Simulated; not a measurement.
Runs of the program on CuO. Symmetry: P4/nmm, No. 129, tetragonal system. Conventional cell: a = 3.175 Å, b = 3.175 Å, c = 4.650 Å, α = 90.00°, β = 90.00°, γ = 90.00°. Around Cu (site symmetry -4m2) lie 4 O at 2.02 Å and 4 Cu at 2.25 Å. O (site symmetry 4mm) is surrounded by 4 Cu at 2.02 Å. The cell was built by a generator and needn't be a form met in nature.

```tsv
task	level	cutoff (eV)	points for each segment of the path	gap on the mesh (eV)	pressure (GPa)	largest force (eV/Å)
band structure	LDA	420	14	none	3.9	1.69
band structure	revPBE	420	14	none	(b)	0.74
band structure	PBE	420	14	none	16.8	0.89
single point	PBE0	420	-	none	10.8	1.87
band structure	RPBE	420	14	none	21.5	0.67
band structure	HSE06	420	4	none	11.0	(a)
band structure	r2SCAN	500	14	none	10.3	1.46
single point	r2SCAN0	500	-	none	7.0	2.17
```

Alike in all rows: potentials or basis built-in PAW; no spin polarisation; cell as given; k mesh 5 × 5 × 4; smearing fermi-dirac 0.05 eV; the mesh is coarse, so values aren't converged.

Estimate the missing entries.

(a) 1.81; (b) 20.3.

Caveats: all runs use coarse meshes; the run has no spin polarisation; the PAW data sets come from PBE, with cores solved anew for the run's functional, which leaves a small shift of forces and pressure (some runs); semilocal functionals often make such compounds metallic where correlation or magnetic order opens a gap, which also shifts bond lengths (some runs); forces of over 1 eV/Å show positions far from the minimum, so gaps and moduli don't describe the material at rest (some runs); the thresholds are loose for stress (some runs).

A gap of «none» marks a metal or a gap under the smearing width.

Cost: 8 timed runs behind this (inputs of 4 atoms) took 2.6 s to 3.1 min of wall time each (median 4.6 s), on 2 threads of Arm Neoverse V2. For example: PBE band structure, 2.6 s; RPBE band structure, 2.8 s; revPBE band structure, 3.9 s; r2SCAN band structure, 5.3 s; r2SCAN0 single point, 43 s; HSE06 band structure, 3.1 min. Each time covers all that its run computed. The hosts were shared, and the program was a development build.
